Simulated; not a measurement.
ZnH: convergence with n extra bands

The system is ZnH.

```
Zn H
1.0
     0.00000    2.33471    2.33471
     2.33471    0.00000    2.33471
     2.33471    2.33471    0.00000
Zn H
1 1
Direct
  0.99700 0.99841 0.00188
  0.22880 0.24336 0.27484
```

The cell was built by a generator and needn't be a form met in nature.

The cell isn't the ideal one: atoms moved at random, drawn with an rms of 0.05 Å.

| Quantity | Value |
| --- | --- |
| Program | unnamed code |
| Task | convergence study |
| Functional | r2SCAN |
| Potentials or basis | NC |
| Cutoff | 1306 eV (not typed: the program's choice for these potentials) |
| k mesh | 7 × 7 × 7 |
| Occupations | gaussian, width 0.1 eV |
| Spin | no spin polarisation |

These are the settings of the first run; the series varies n extra bands, with any setting tied to it.

Hardware: 2 threads of Arm Neoverse V2 (shared host).

| n extra bands | energy less the tightest run, at zero smearing (meV/atom) | SCF cycles | CPU time (s) | peak memory (GiB) |
| --- | --- | --- | --- | --- |
| 1 | 0.00 | 7 | 40 | 0.68 |
| 2 | 0.00 | 7 | 42 | 0.69 |
| 4 | 0.00 | 7 | 46 | 0.71 |
| 8 | 0.00 | 7 | 52 | 0.74 |
| 16 | 0.00 | 7 | 66 | 0.81 |
| 32 | 0.00 | 7 | 93 | 0.93 |

Against the tightest run, the energy stays within 1 meV/atom from 1 on. The tightest run that finished is the yardstick and may itself not be fully converged.
